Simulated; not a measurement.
Notes on ZrSbPd

```
CELL_PARAMETERS angstrom
6.95444 0.07402 -0.00119
0.04659 4.60057 0.00995
-0.00138 0.01826 7.86292
ATOMIC_POSITIONS crystal
Sb 0.25461 0.24942 0.10620
Sb 0.24237 0.74735 0.61228
Sb 0.75710 0.25059 0.39566
Sb 0.74066 0.75415 0.89036
Zr 0.52848 0.25248 0.70123
Zr 0.96799 0.74940 0.20183
Zr 0.02409 0.26479 0.80784
Zr 0.48492 0.76013 0.30149
Pd 0.65259 0.25676 0.06957
Pd 0.84506 0.75515 0.56211
Pd 0.15168 0.24680 0.42401
Pd 0.34126 0.73972 0.92731
```

Single point with r2SCAN, no spin polarisation. Cutoff 500 eV, PAW datasets, 3×4×3 Γ-centred k mesh, fermi-dirac filling (width 0.1 eV).

Q: Where is the largest force?

A: The largest is on Sb2: 0.92 eV/Å, components (-0.22, 0.14, -0.88). It makes 171° with the line to a nearest neighbour, Pd12 at 2.57 Å, pointing away from it.

Q: Is there a gap?

A: It is a metal on this mesh, though the bands barely overlap, with about 5.4 states/eV a cell as the mean within 0.25 eV of the Fermi level, mostly Zr d (74 %).

Q: Is the cell too large or too small?

A: The pressure is -6.4 GPa (compression positive), so with the atoms held at these fractions the cell would first shrink; the forces are large, so a full relaxation may end otherwise. The principal stresses -11.1, -6.3, -1.8 GPa differ, so its shape would change too.

Q: Which element gives electrons and which takes them?

A: Bader charges in e: Zr +1.43, Sb -0.73 to -0.66, Pd -0.74. In the mean Zr gives up most and Pd takes most.

Q: What is the formation energy?

A: -0.74 eV an atom against the elements' usual phases (free molecules for gases, crystals otherwise, with no correction for O₂ or N₂), so it is bound against them; other compounds may still compete. Relaxing would lower it.

Origin: a strained cell with displaced atoms, so it need not be a known compound. Caveats: the k mesh is coarse if the cell is a metal.

The run behind this (12 atoms in its input) took 2.2 min on 2 threads (processor not recorded). The program was a development build.
